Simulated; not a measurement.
All numbers below come from an electronic-structure code, DFT PBE, scalar-relativistic, plane waves, PAW. Cutoff 420 eV, Γ-centred 6×6×10 mesh (8-atom cell), Gaussian smearing of 0.01 eV, no spin polarisation.

Energies over the elements count from the elements' standard structures at the same level, with no fitted energy shifts.

Question: Give a relaxed trial structure of a tetragonal narrow-gap semiconductor made of As and Ga, with a gap near 0.2 eV, a formation energy near −0.28 eV/atom and a density near 4.79 g/cm³, in a cell of 8 atoms. Its symmetry should be P4_2/mnm (No. 136).

Answer: GaAs, space group P4_2/mnm (No. 136). Ga is surrounded by 4 As at 2.47–2.51 Å; As is surrounded by 4 Ga at 2.47–2.51 Å.

```cif
data_structure
_symmetry_space_group_name_H-M 'P4_2/mnm'
_symmetry_Int_Tables_number 136
_cell_length_a 7.0248
_cell_length_b 7.0248
_cell_length_c 4.0614
_cell_angle_alpha 90.000
_cell_angle_beta 90.000
_cell_angle_gamma 90.000
_cell_volume 200.42
loop_
_atom_site_label
_atom_site_type_symbol
_atom_site_symmetry_multiplicity
_atom_site_Wyckoff_symbol
_atom_site_fract_x
_atom_site_fract_y
_atom_site_fract_z
_atom_site_occupancy
Ga1 Ga 4 f 0.67599 0.67599 0.00000 1
As1 As 4 g 0.81822 0.81822 0.50000 1
```

| Property | Result |
| --- | --- |
| Volume per atom | 25.05 Å³ |
| Density | 4.79 g/cm³ |
| Energy over the elements | −0.282 eV/atom |
| Gap on the 6×6×10 mesh of the 8-atom cell | 0.21 eV |

It was reached by relaxing an invented guess, and it needn't be the stable form of this composition. The answer needn't be unique; the calculation gave this one.

Kohn–Sham gaps at this level usually fall short of measured ones. The reference form of As is held partly by dispersion forces, which this level lacks. Small gaps are read on the mesh alone, and bands can cross between its points. A later test with randomly moved atoms came back to the same energy, though modes that don't fit the test's cell weren't probed.

Wall time of the runs with 8 atoms in the input, where recorded: PBE single point, 3.1 s; PBE cell relaxation, 23 s. They ran on 4 threads of Arm Neoverse V2. Launch command: `dft run input.yaml --threads 4 --pin off --max-ram 8192MiB --backend cpu --events-out ev --progress --plain --runs-dir out`. Each time covers all that its run computed. The hosts were shared with other jobs. The program was a development build.
